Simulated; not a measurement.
# A hole started on one O atom in HfO2 (P2_1/c)

Aim: find out whether an added hole stays on one O atom in HfO2 (P2_1/c) by distorting the lattice there, how its energy compares with the band edge, and how the answer depends on the level of theory. The model is a cell of 96 host atoms.

Program: an electronic-structure code. Level of theory: plane-wave PAW DFT, PBE0 form with 0.202 exact exchange; relaxation of all atoms of a supercell at fixed charge in a uniform background; PAW set soft_1. Results are calculated unless marked as measured.

In doubt: the hybrid run may have settled on a false gap or state, so the values of those runs are not to be relied on.

### Step 1. Starting point

The cell holds 96 atoms: 32 Hf and 64 O. Its edges and angles: a = 10.192 Å, b = 10.355 Å, c = 10.542 Å, α = 90.0°, β = 99.6°, γ = 90.0°. It derives from HfO2 (space group P2_1/c). Nearest the centre at fractional (0.536, 0.581, 0.420): O84 at 0.00 Å, Hf73 at 2.24 Å, Hf2 at 2.25 Å, Hf88 at 2.33 Å, O91 at 2.53 Å, O22 at 2.57 Å, O81 at 2.79 Å, O93 at 2.79 Å. The cell carries charge +1.

The host's dielectric constants go in as inputs: principal values (4.69, 5.07, 5.10) for the electrons alone, principal values (14.94, 18.84, 20.97) with the ions, computed on the host (DFPT, PBEsol).

The cell's shortest repeat is 10.2 Å.

The centre named in tables marks the trial (one O atom), and distances without another origin count from it. The distances above are those of the displaced start.

### Step 2. Relaxation with the hole, PBE0 (α = 0.202)

Semilocal functionals spread an added carrier through self-interaction, so the relaxation is made with exact exchange mixed in. Its share α is set to 1/ε∞ of the host. A carrier doesn't trap itself from the perfect lattice, where equivalent sites compete, so the atoms around the trial site start displaced and the spin starts there. The total moment is locked to that of one carrier.

Contents of qp1_M1_trap.hrelax/input.yaml:

```yaml
crystal:
  lattice:
    - [10.19212428, 0.0, -0.00329675]
    - [0.0, 10.35506107, 0.0]
    - [-1.7563543, 0.0, 10.39467422]
  atoms:
    - { symbol: Hf, position: [0.138577, 0.228511, 0.354094] }
    - { symbol: Hf, position: [0.344572, 0.468275, 0.393207] }
    - { symbol: Hf, position: [0.361423, 0.271489, 0.145906] }
[... 1 atom line left out ...]
    - { symbol: O, position: [0.223566, 0.370898, 0.490011] }
[... 2 atom lines left out ...]
    - { symbol: O, position: [0.223566, 0.379102, 0.240011] }
[... 1 atom line left out ...]
    - { symbol: O, position: [0.464352, 0.418733, 0.079609] }
    - { symbol: O, position: [0.464352, 0.331267, 0.329609] }
[... 3 atom lines left out ...]
    - { symbol: Hf, position: [0.361423, 0.271489, 0.645906] }
[... 6 atom lines left out ...]
    - { symbol: O, position: [0.464352, 0.418733, 0.579609] }
[... 2 atom lines left out ...]
    - { symbol: Hf, position: [0.138577, 0.728511, 0.354094] }
    - { symbol: Hf, position: [0.361423, 0.978511, 0.395906] }
    - { symbol: Hf, position: [0.361423, 0.771489, 0.145906] }
    - { symbol: Hf, position: [0.138577, 0.521489, 0.104094] }
    - { symbol: O, position: [0.223566, 0.870898, 0.490011] }
    - { symbol: O, position: [0.276434, 0.620898, 0.259989] }
    - { symbol: O, position: [0.276434, 0.629102, 0.009989] }
    - { symbol: O, position: [0.223566, 0.879102, 0.240011] }
[... 1 atom line left out ...]
    - { symbol: O, position: [0.464352, 0.918733, 0.079609] }
    - { symbol: O, position: [0.464352, 0.831267, 0.329609] }
[... 3 atom lines left out ...]
    - { symbol: Hf, position: [0.361423, 0.771489, 0.645906] }
    - { symbol: Hf, position: [0.138577, 0.521489, 0.604094] }
[... 1 atom line left out ...]
    - { symbol: O, position: [0.276434, 0.620898, 0.759989] }
    - { symbol: O, position: [0.276434, 0.629102, 0.509989] }
[... 2 atom lines left out ...]
    - { symbol: O, position: [0.464352, 0.918733, 0.579609] }
[... 2 atom lines left out ...]
    - { symbol: Hf, position: [0.638577, 0.228511, 0.354094] }
    - { symbol: Hf, position: [0.861423, 0.478511, 0.395906] }
[... 2 atom lines left out ...]
    - { symbol: O, position: [0.723566, 0.370898, 0.490011] }
[... 2 atom lines left out ...]
    - { symbol: O, position: [0.723566, 0.379102, 0.240011] }
[... 6 atom lines left out ...]
    - { symbol: Hf, position: [0.861423, 0.271489, 0.645906] }
    - { symbol: Hf, position: [0.638577, 0.021489, 0.604094] }
[... 3 atom lines left out ...]
    - { symbol: O, position: [0.723566, 0.379102, 0.740011] }
[... 1 atom line left out ...]
    - { symbol: O, position: [0.964352, 0.418733, 0.579609] }
[... 2 atom lines left out ...]
    - { symbol: Hf, position: [0.648782, 0.742707, 0.347266] }
[... 2 atom lines left out ...]
    - { symbol: Hf, position: [0.638577, 0.521489, 0.104094] }
    - { symbol: O, position: [0.723566, 0.870898, 0.490011] }
    - { symbol: O, position: [0.776434, 0.620898, 0.259989] }
[... 1 atom line left out ...]
    - { symbol: O, position: [0.723566, 0.879102, 0.240011] }
    - { symbol: O, position: [0.535648, 0.668733, 0.170391] }
[... 2 atom lines left out ...]
    - { symbol: O, position: [0.535648, 0.581267, 0.420391], spin: 1.0 }
    - { symbol: Hf, position: [0.638577, 0.728511, 0.854094] }
[... 1 atom line left out ...]
    - { symbol: Hf, position: [0.861423, 0.771489, 0.645906] }
    - { symbol: Hf, position: [0.64838, 0.515502, 0.621125] }
[... 1 atom line left out ...]
    - { symbol: O, position: [0.776434, 0.620898, 0.759989] }
    - { symbol: O, position: [0.776434, 0.629102, 0.509989] }
    - { symbol: O, position: [0.723566, 0.879102, 0.740011] }
    - { symbol: O, position: [0.535648, 0.668733, 0.670391] }
[... 2 atom lines left out ...]
    - { symbol: O, position: [0.535648, 0.581267, 0.920391] }
  host:
    repeats: [2, 2, 2]
    atoms:
      - { symbol: Hf, position: [0.277155, 0.457022, 0.708187] }
      - { symbol: Hf, position: [0.722845, 0.957022, 0.791813] }
      # ... 10 more atoms of the perfect host
total_charge: 1
basis:
  ecutwfc: 420
  xc_grid: 2
hamiltonian:
  xc: { preset: pbe0, exx: 0.202 }
  pseudopotentials: { kind: paw, paw: { folder: soft_1 } }
kpoints:
  mp_grid: { grid: [1, 1, 1] }
magnetization:
  spin_polarized: true
  initial_magnetization: 1
  spin_locking: { lock_magnetization: hard }
scf:
  occupations: { method: fixed }
  max_iter: 60
output:
  forces: true
  charged_corrections:
    epsilon: [[5.04, 0.0, 0.14], [0.0, 5.07, 0.0], [0.14, 0.0, 4.75]]
    static_epsilon: [[20.65, 0.0, 1.35], [0.0, 18.84, 0.0], [1.35, 0.0, 15.26]]
    defect_position: [0.535647, 0.581267, 0.420391]
relax:
  f_tol: 0.03
  max_steps: 45
  random_displacement: { amplitude: 0.02, seed: 7958 }
checkpoint:
  write: "../qp1_M1_trap.hrelax.run"
  compress: false
  write_wavefunctions: true
  write_every: 100000
```

Run with:

```
> dft run input.yaml --threads 10 --pin off --max-ram 65945MiB --backend cuda --events-out ev --progress --plain --runs-dir out
```

Numbers of over 12 decimals in the logs are rounded to 6 here.

The log of the run:

```text
[... repeated set-up lines and file paths are left out, and long positions are rounded to six places ...]
Engine: dft, x86_64-unknown-linux-gnu
Pseudopotentials: kind: paw
Pseudopotential: Hf, paw, valence charge 26, recommended cutoff 420 eV (normal), soft_1/Hf.paw
Pseudopotential: O, paw, valence charge 6, recommended cutoff 420 eV (normal), soft_1/O.paw
Functional definition: unnamed
  parameter a_1 = 0.202
  exchange = (1 - a_1)*pbe_x + a_1*exact_x
  correlation = pbe_c
davidson cushion auto → on  (no smearing: the cushion is to keep the highest requested band from converging to the state above it; pin scf.eigensolver.cushion to override)
device memory: the entry about to start is reckoned to put 7.6 GiB on a device that reports 78.6 GiB free
GPU FFT provider: cuFFT
GPU libraries: cuBLAS 13.8.2, cuFFT 12.4.0, cuSOLVER 12.3.4
Crystal: 96 atoms, lattice volume = 1096.995 Å³
Basis set: ecut = 420 eV, 21487 PW (Γ), exchange–correlation on 144×144×144 points (8 copies of the dense FFT grid, shifted against one another)
Bands: 730, of which v1, the nominal top of the filled ones, is band 608 counted from 1 (607 counted from 0)
Symmetry: 1 space group operations
k-points: 1
Non-local potential: Hf, projectors of the file, l = 0: 3, l = 1: 2, l = 2: 2, l = 3: 3
Non-local potential: O, projectors of the file, l = 0: 2, l = 1: 2, l = 2: 1
PAW form: soft (Blöchl's): semilocal exchange-correlation on the pseudo side does not see the compensation charge
PAW frozen core: Hf, regenerated for the run's functional, and the local potential with it (the file was generated under x = pbe(κ = 0.804, μ = 0.219515), c = pbe(β = 0.066725))
PAW frozen core: O, regenerated for the run's functional, and the local potential with it (the file was generated under x = pbe(κ = 0.804, μ = 0.219515), c = pbe(β = 0.066725))
PAW one-centre angular grid: Hf, 590 points (default); XC on 64 Gauss nodes
PAW one-centre angular grid: O, 110 points (default); XC on 64 Gauss nodes
Initial density: superposition of atomic densities (chi_scale 0.1, normalization cell, long waves kept (reshape's long-wave potential 0.11 eV rms))
Starting moments: Σ|m| = 1 μB on 1 of 96 sites
Initial wavefunctions: pseudopotential atomic-orbital guess
GPU buffer pool allocated for 373248 grid points (all kernels)
GPU transforms: local potential and band sums: pruned to the plane-wave sphere, on 72×72×72
Functional: x = pbe(κ = 0.804, μ = 0.219515), c = pbe(β = 0.066725), warm-up for x = 0.798 pbe(κ = 0.804, μ = 0.219515) + 0.202 exact, c = pbe(β = 0.066725)
iter 1 solved again at ethr=6.70e-3 eV; its pass at ethr=1.00e-1 eV (dr2=8.14e1 eV) is discarded
SCF iter   1: F=—  HF=-539636.972730 eV  |F-HF|=—  |Δ(HF+E_count)|=         —  Δρ=4.70e-2 (↑4.63e-2 ↓4.70e-2)  dr2=8.37e1  dr2_m=2.45e-1  M=1.000 μB ∫|m|=1.144 μB  β_m=0.30  ethr=6.70e-3  ⟨swp⟩=6.0  Hψ=9323  notcnv=0  reapply=2
preconditioner: auto → none  [insulator: Δε(μ)=0.710 eV  Ē_g=19.289 eV  n_scr=410 (ndim 8)  ℏωp=38.0 eV  f_vac=0.008]
SCF iter   2: F=—  HF=-539615.746983 eV  |F-HF|=—  |Δ(HF+E_count)|=    2.12e1  Δρ=3.19e-2 (↑2.56e-2 ↓3.19e-2)  dr2=3.01e1  dr2_m=6.90e-1  M=1.000 μB ∫|m|=1.272 μB  β_m=0.37  ethr=6.70e-3  ⟨swp⟩=4.0  Hψ=3464  notcnv=0
SCF iter   3: F=—  HF=-539614.033564 eV  |F-HF|=—  |Δ(HF+E_count)|=    1.71e0  Δρ=2.18e-2 (↑1.89e-2 ↓2.18e-2)  dr2=2.13e1  dr2_m=1.66e-1  M=1.000 μB ∫|m|=1.181 μB  β_m=0.36  ethr=2.48e-3  ⟨swp⟩=4.0  Hψ=3477  notcnv=0
iter 4 solved again at ethr=1.23e-4 eV; its pass at ethr=1.75e-3 eV (dr2=1.49e0 eV) is discarded
SCF iter   4: F=—  HF=-539610.886837 eV  |F-HF|=—  |Δ(HF+E_count)|=    3.15e0  Δρ=9.49e-3 (↑7.70e-3 ↓9.49e-3)  dr2=1.47e0  dr2_m=8.34e-2  M=1.000 μB ∫|m|=1.177 μB  β_m=0.37  ethr=1.23e-4  ⟨swp⟩=3.0  Hψ=6637  notcnv=0
SCF iter   5: F=—  HF=-539611.294835 eV  |F-HF|=—  |Δ(HF+E_count)|=   4.08e-1  Δρ=8.71e-3 (↑4.36e-3 ↓8.71e-3)  dr2=1.54e0  dr2_m=1.34e-1  M=1.000 μB ∫|m|=1.165 μB  β_m=0.37  ethr=1.21e-4  ⟨swp⟩=3.0  Hψ=3472  notcnv=0
SCF iter   6: F=—  HF=-539611.269922 eV  |F-HF|=—  |Δ(HF+E_count)|=   2.49e-2  Δρ=3.35e-3 (↑2.35e-3 ↓3.35e-3)  dr2=2.07e-1  dr2_m=1.82e-2  M=1.000 μB ∫|m|=1.170 μB  β_m=0.42  ethr=1.21e-4  ⟨swp⟩=3.0  Hψ=3254  notcnv=0
SCF iter   7: F=—  HF=-539611.339490 eV  |F-HF|=—  |Δ(HF+E_count)|=   6.96e-2  Δρ=2.38e-3 (↑1.56e-3 ↓2.38e-3)  dr2=9.66e-2  dr2_m=1.07e-2  M=1.000 μB ∫|m|=1.169 μB  β_m=0.42  ethr=1.70e-5  ⟨swp⟩=3.0  Hψ=3559  notcnv=0
SCF iter   8: F=—  HF=-539611.354807 eV  |F-HF|=—  |Δ(HF+E_count)|=   1.53e-2  Δρ=9.70e-4 (↑5.83e-4 ↓9.70e-4)  dr2=2.42e-2  dr2_m=1.34e-3  M=1.000 μB ∫|m|=1.176 μB  β_m=0.35  ethr=7.95e-6  ⟨swp⟩=3.0  Hψ=3551  notcnv=0
SCF iter   9: F=—  HF=-539611.352876 eV  |F-HF|=—  |Δ(HF+E_count)|=   1.93e-3  Δρ=4.19e-4 (↑2.31e-4 ↓4.19e-4)  dr2=3.69e-3  dr2_m=3.60e-4  M=1.000 μB ∫|m|=1.176 μB  β_m=0.42  ethr=1.99e-6  ⟨swp⟩=2.5  Hψ=3214  notcnv=0
SCF iter  10: F=—  HF=-539611.354925 eV  |F-HF|=—  |Δ(HF+E_count)|=   2.05e-3  Δρ=1.49e-4 (↑1.23e-4 ↓1.49e-4)  dr2=5.48e-4  dr2_m=7.68e-5  M=1.000 μB ∫|m|=1.177 μB  β_m=0.39  ethr=3.03e-7  ⟨swp⟩=3.0  Hψ=3470  notcnv=0
SCF iter  11: F=—  HF=-539611.354891 eV  |F-HF|=—  |Δ(HF+E_count)|=   3.39e-5  Δρ=8.36e-5 (↑6.46e-5 ↓8.36e-5)  dr2=1.08e-4  dr2_m=3.74e-5  M=1.000 μB ∫|m|=1.177 μB  β_m=0.40  ethr=4.51e-8  ⟨swp⟩=3.0  Hψ=3584  notcnv=0
SCF iter  12: F=—  HF=-539611.354907 eV  |F-HF|=—  |Δ(HF+E_count)|=   1.55e-5  Δρ=7.20e-5 (↑5.04e-5 ↓7.20e-5)  dr2=1.42e-4  dr2_m=1.66e-5  M=1.000 μB ∫|m|=1.178 μB  β_m=0.35  ethr=8.88e-9  ⟨swp⟩=3.0  Hψ=3682  notcnv=0
SCF iter  13: F=—  HF=-539611.354899 eV  |F-HF|=—  |Δ(HF+E_count)|=   7.61e-6  Δρ=3.15e-5 (↑2.52e-5 ↓3.15e-5)  dr2=8.24e-6  dr2_m=6.46e-6  M=1.000 μB ∫|m|=1.178 μB  β_m=0.42  ethr=8.88e-9  ⟨swp⟩=2.5  Hψ=3225  notcnv=0
SCF iter  14: F=—  HF=-539611.354904 eV  |F-HF|=—  |Δ(HF+E_count)|=   4.69e-6  Δρ=2.92e-5 (↑1.82e-5 ↓2.92e-5)  dr2=1.89e-5  dr2_m=2.24e-6  M=1.000 μB ∫|m|=1.178 μB  β_m=0.42  ethr=6.78e-10  ⟨swp⟩=4.0  Hψ=3940  notcnv=0
SCF iter  15: F=—  HF=-539611.354903 eV  |F-HF|=—  |Δ(HF+E_count)|=   1.23e-6  Δρ=9.55e-6 (↑9.55e-6 ↓9.24e-6)  dr2=1.82e-6  dr2_m=5.60e-7  M=1.000 μB ∫|m|=1.178 μB  β_m=0.42  ethr=6.78e-10  ⟨swp⟩=3.5  Hψ=3493  notcnv=0
SCF iter  16: F=—  HF=-539611.354903 eV  |F-HF|=—  |Δ(HF+E_count)|=   7.89e-8  Δρ=6.09e-6 (↑4.18e-6 ↓6.09e-6)  dr2=4.35e-7  dr2_m=1.75e-7  M=1.000 μB ∫|m|=1.178 μB  β_m=0.39  ethr=1.50e-10  ⟨swp⟩=3.0  Hψ=3681  notcnv=0
SCF iter  17: F=—  HF=-539611.354903 eV  |F-HF|=—  |Δ(HF+E_count)|=   6.64e-8  Δρ=4.24e-6 (↑1.83e-6 ↓4.24e-6)  dr2=2.44e-7  dr2_m=6.02e-8  M=1.000 μB ∫|m|=1.178 μB  β_m=0.34  ethr=3.58e-11  ⟨swp⟩=3.5  Hψ=3751  notcnv=0
[...]
hybrid outer 1: dexx = +1.999e-3 eV, tail = 8.00e-6 eV
SCF iter   1: F=—  HF=-539560.406666 eV  |F-HF|=—  |Δ(HF+E_count)|=         —  Δρ=3.15e-6 (↑3.01e-6 ↓3.15e-6)  dr2=3.71e-7  dr2_m=6.91e-9  M=1.000 μB ∫|m|=1.412 μB  β_m=0.30  ethr=3.29e-9  ⟨swp⟩=6.0  Hψ=3276  notcnv=0
SCF iter   2: F=—  HF=-539560.406666 eV  |F-HF|=—  |Δ(HF+E_count)|=   1.65e-7  Δρ=2.24e-6 (↑2.07e-6 ↓2.24e-6)  dr2=9.82e-8  dr2_m=5.54e-9  M=1.000 μB ∫|m|=1.412 μB  β_m=0.40  ethr=2.80e-11  ⟨swp⟩=5.0  Hψ=4751  notcnv=0
SCF iter   3: F=—  HF=-539560.406666 eV  |F-HF|=—  |Δ(HF+E_count)|=   1.70e-8  Δρ=1.05e-6 (↑1.05e-6 ↓1.02e-6)  dr2=1.80e-8  dr2_m=1.96e-9  M=1.000 μB ∫|m|=1.412 μB  β_m=0.47  ethr=1.03e-11 (applied; sched 7.96e-12)  ⟨swp⟩=7.0  Hψ=3295  notcnv=0  defer=2
SCF iter   4: F=—  HF=-539560.406666 eV  |F-HF|=—  |Δ(HF+E_count)|=  1.16e-10  Δρ=6.94e-7 (↑5.30e-7 ↓6.94e-7)  dr2=1.07e-8  dr2_m=1.07e-9  M=1.000 μB ∫|m|=1.412 μB  β_m=0.43  ethr=1.01e-11 (applied; sched 1.39e-12)  ⟨swp⟩=7.0  Hψ=3264  notcnv=0  defer=2
SCF iter   5: F=-539560.406666 eV  HF=-539560.406666 eV  |F-HF|=8.15e-10  |Δ(HF+E_count)|=   1.51e-9  Δρ=3.14e-7 (↑3.03e-7 ↓3.14e-7)  dr2=7.56e-10  dr2_m=4.82e-10  M=1.000 μB ∫|m|=1.412 μB  ethr=1.01e-11 (applied; sched 1.00e-12)  ⟨swp⟩=8.0  Hψ=3258  notcnv=0
SCF 53 converged in 5 iterations: F = -539560.406666 eV  dr2 = 7.56e-10
  Residual-converged pass: ⟨swp⟩=3.0  Hψ=3568  notcnv=0  max |occ|·‖R‖ = 4.7e-7 eV (tolerance 7.8e-7 eV)  dr2=7.81e-10  dr2_m=4.93e-10  dr2_onsite=1.78e-10  max |Δocc| = 0.0e0
hybrid outer 2: dexx = +1.628e-7 eV, tail = 1.86e-8 eV, Δε = 2.86e-5 eV (about 1.92e-6 eV left of the loop's levels), ΔF = 9.75e-3 eV/Å (tail 8.69e-3)
SCF iter   1: F=—  HF=-539560.406666 eV  |F-HF|=—  |Δ(HF+E_count)|=         —  Δρ=3.86e-7 (↑3.66e-7 ↓3.86e-7)  dr2=1.99e-9  dr2_m=5.98e-10  M=1.000 μB ∫|m|=1.412 μB  β_m=0.30  ethr=1.03e-11 (applied; sched 7.65e-12)  ⟨swp⟩=11.0  Hψ=5051  notcnv=0  reapply=2
SCF iter   2: F=-539560.406666 eV  HF=-539560.406666 eV  |F-HF|=1.16e-10  |Δ(HF+E_count)|=  2.33e-10  Δρ=2.64e-7 (↑2.51e-7 ↓2.64e-7)  dr2=6.07e-10  dr2_m=3.66e-10  M=1.000 μB ∫|m|=1.412 μB  ethr=1.01e-11 (applied; sched 1.00e-12)  ⟨swp⟩=9.0  Hψ=3260  notcnv=0
SCF 54 converged in 2 iterations: F = -539560.406666 eV  dr2 = 6.07e-10
  Residual-converged pass: ⟨swp⟩=2.0  Hψ=2975  notcnv=0  max |occ|·‖R‖ = 5.1e-7 eV (tolerance 7.8e-7 eV)  dr2=5.90e-10  dr2_m=3.69e-10  dr2_onsite=2.10e-10  max |Δocc| = 0.0e0
hybrid outer 3: dexx = +3.284e-10 eV, tail = 2.40e-9 eV, Δε = 2.47e-6 eV (about 1.56e-6 eV left of the loop's levels), ΔF = 5.49e-4 eV/Å (tail 1.15e-3)
the filled states extend beyond the cell (their overlap across the Brillouin zone is 0.001, against 0 in a metal and nearly 1 for localised states). With one k-point a hybrid's gap, moments and forces can then be wrong. [...]
this state was not tested for a lower state beside it, because the functional holds exact exchange (a hybrid, or Hartree-Fock), whose exchange loop this test does not read (fock_operator); [...]
relax step  16: F+E_penalty+E_count = -539560.40666597 eV  Δ(F+E_penalty+E_count) = -4.712e-5 eV  max|allowed force component| = 4.633e-3 eV/Å  Δτ_max = 0.0013 Å  (12 SCF iters, accepted)
hybrid SCF converged: 3 outer / 12 inner (+0 warm-up), last move |dexx| = 3.28e-10 eV, tail = 2.40e-9 eV
Magnetization: 1.0000 μB (608.0000 up, 607.0000 down)
Absolute magnetization: 1.4180 μB (∫|ρ↑−ρ↓|, with the PAW one-centre terms)
Spin contamination: 0.0060 ħ² per cell (⟨S²⟩ above its minimum at these occupations)
Per-site moments (μB) at R_I (Å): [(-8.160352661542947e-5, 0.840719), (-0.00299913, 0.845798), (-0.00299947, 0.845779), [... 93 left out ...]
Free energy (F): -539560.406666 eV
Harris-Foulkes:  -539560.406666 eV  (|F-HF|=1.16e-10)
Internal energy: -539560.406666 eV  (E = F + TS)
E sigma→0 (E₀):  -539560.406666 eV
Fermi energy:    11.925174 (↑ 11.925174, ↓ 11.918345) eV
--- Per-component energies (eV) ---
  E_band       = -4084.133784
  E_kinetic    = 23747.951825
  E_local      = -235433.657888  (includes V_loc(G=0)·N_el)
  E_nonlocal   = 4996.159492
  E_hartree    = 111938.221661
  E_xc         = -10651.304995
  E_vxc        = -11387.651592  (∫ρ·V_xc dr)
  E_exx        = -4403.172222  (= α·E_x^exact, valence–valence)
  E_paw        = -254499.016337  (= ΣΔE_a)
  E_vpaw       = -1077.085876  (= ΣTr[D̂ρ^β])
  E_aug_tail   = 0.051488  (compensation charges beyond the density's cutoff)
  E_ewald      = -175283.372917
  E_core_change = 27.733228  (= ΣΔE_core)
  E_smearing   = -0.000000  (= −TS)
  E_closure    = -0.000000  (closes the sum)
  E_deformation_potential = 22.405255  (in the stress; not in F)
  Σ components = -539560.406666   (vs F -539560.406666, Δ=-1.16e-10)
--- Forces (eV/Å), atoms counted from 1 ---
  atom   1  Hf     0.00162349     0.00305421     0.00014489
  atom   2  Hf     0.00169346     0.00025666     0.00012001
  [... 8 atoms left out ...]
  atom  11  O      0.00037689    -0.00009252     0.00025399
  [... 10 atoms left out ...]
  atom  22  O      0.00082959     0.00130929    -0.00087010
  [... 12 atoms left out ...]
  atom  35  O     -0.00007750     0.00071596    -0.00091711
  [... 37 atoms left out ...]
  atom  73  Hf    -0.00107849    -0.00463321     0.00092296
  [... 7 atoms left out ...]
  atom  81  O      0.00068250    -0.00006886     0.00022955
  [... 2 atoms left out ...]
  atom  84  O      0.00042560     0.00124996     0.00053381
  [... 3 atoms left out ...]
  atom  88  Hf    -0.00069437     0.00027435    -0.00094395
  [... 2 atoms left out ...]
  atom  91  O     -0.00030096     0.00071211    -0.00038289
  [... 1 atom left out ...]
  atom  93  O      0.00129373    -0.00100029     0.00097162
  [... 3 atoms left out ...]
  max |Σ_I F_I| component: 9.15e-5 eV/Å
--- Charged-cell corrections in eV (Makov–Payne, q = +1.000 e, ε = [[20.650, 0.000, 1.350], [0.000, 18.840, 0.000], [1.350, 0.000, 15.260]]) ---
  F (periodic)     = -539560.406666  (uncorrected; the corrections below are reported, never added to it)
  E_corr1          = +0.108893  (monopole, q²α_M/2ε̄L, of the cell on which ε is isotropic)
  F Makov-Payne    = -539560.297773  (F + E_corr1; no measured alignment; for a localised charge, not one spread in a band: unchecked)
  no potential alignment in this run, which stands beside a crystal: run the host's input off dft write-host-input, and read the two finished runs by dft place-levels (neither reads a slab, a wire or a sheet, whose cell leaves a vacuum)
--- Band table (eV) ---
  k-point 0 ↑: bands = ["-50.5148", "-50.5088", "-50.5088", "-50.5067", [... 655 left out ...] "20.2422", "20.3151", "20.3152", "20.3363"]
  k-point 0 ↓: bands = ["-50.5188", "-50.5130", "-50.5129", "-50.5109", [... 655 left out ...] "20.2407", "20.3284", "20.3285", "20.3363"]
  guard bands above this table: 67 of the run's 730 bands. The solve was not asked for them (output.publish_guard_bands: true or output.eigenvalues: true publishes all)
--- Relaxed structure (16 steps of the walk, 12 accepted, 0 SCFs on fresh bases) ---
  F+E_penalty+E_count = -539560.40666597 eV   max|allowed force component| = 4.633e-3 eV/Å
  atoms:
    - { symbol: Hf, position: [0.137710, 0.229391, 0.354139] }
    - { symbol: Hf, position: [0.360313, 0.479917, 0.396127] }
    [... 8 atoms left out ...]
    - { symbol: O, position: [0.465986, 0.334360, 0.328087] }
    [... 10 atoms left out ...]
    - { symbol: O, position: [0.465992, 0.415990, 0.578095] }
    [... 12 atoms left out ...]
    - { symbol: O, position: [0.465979, 0.834333, 0.328115] }
    [... 37 atoms left out ...]
    - { symbol: Hf, position: [0.639702, 0.729935, 0.353471] }
    [... 7 atoms left out ...]
    - { symbol: O, position: [0.534035, 0.666011, 0.171500] }
    [... 2 atoms left out ...]
    - { symbol: O, position: [0.534044, 0.584335, 0.421491] }
    [... 3 atoms left out ...]
    - { symbol: Hf, position: [0.639703, 0.520440, 0.603467] }
    [... 2 atoms left out ...]
    - { symbol: O, position: [0.775953, 0.629423, 0.508992] }
    [... 1 atom left out ...]
    - { symbol: O, position: [0.534032, 0.666019, 0.671484] }
    [... 3 atoms left out ...]
```

Run time: 3.3 min. Hardware: 1 × NVIDIA H100 80GB HBM3 with 10 threads of AMD EPYC 7R13 (Zen 3), shared host; peak memory 3.1 GiB; 10 min of CPU time.

[end of part 1 of 2]

[Logs are printed without paths, hosts, clocks, repeated set-up lines and the standing remarks that a program may print on its own settings, such as how far it seeks lower states.]

[Hosts, paths, dates, database ids (printed as entryN), source tags and the programs' standing remarks are cut or masked in the printed files.]

[For some hosts the program warned that the k-mesh of the response run may be too coarse for force constants and the static dielectric constant; such warnings are not shown here.]
